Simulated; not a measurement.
**Br, Br2 molecule: geometry optimisation**

Level of theory: DFT, revPBE, plane waves (420 eV) with PAW, scalar-relativistic. The PAW files were generated under PBE, with cores re-solved for the functional.

k-point mesh 1×1×1, Fermi-Dirac smearing 0.01 eV, no spin polarisation. The box is fixed.

Starting structure:

```yaml
crystal:
  lattice:
    - [12.0, 0.0, 0.0]
    - [0.0, 12.3, 0.0]
    - [0.0, 0.0, 12.6]
  atoms:
    - { symbol: Br, position: [0.5, 0.5, 0.4087301587] }
    - { symbol: Br, position: [0.5, 0.5, 0.5912698413] }
hamiltonian:
  xc: revpbe
  pseudopotentials:
    kind: paw
    paw:
      Br: "pseudopotentials/Br.paw"
basis:
  ecutwfc: 420
  fft_grid_basis: typed
kpoints:
  mp_grid: { grid: [1, 1, 1], shift: [0, 0, 0] }
magnetization:
  spin_polarized: false
scf:
  occupations: { method: fermi_dirac, width: 0.01 }
relax:
  max_steps: 60
  f_tol: 0.01
```

**Question.** What is the relaxed bond length?

**Answer.** 2.314 Å (start 2.300 Å).

The revPBE relaxation behind this (2 atoms in its input) took 6.2 s of wall time on 2 threads (processor not recorded). The program was a development build.
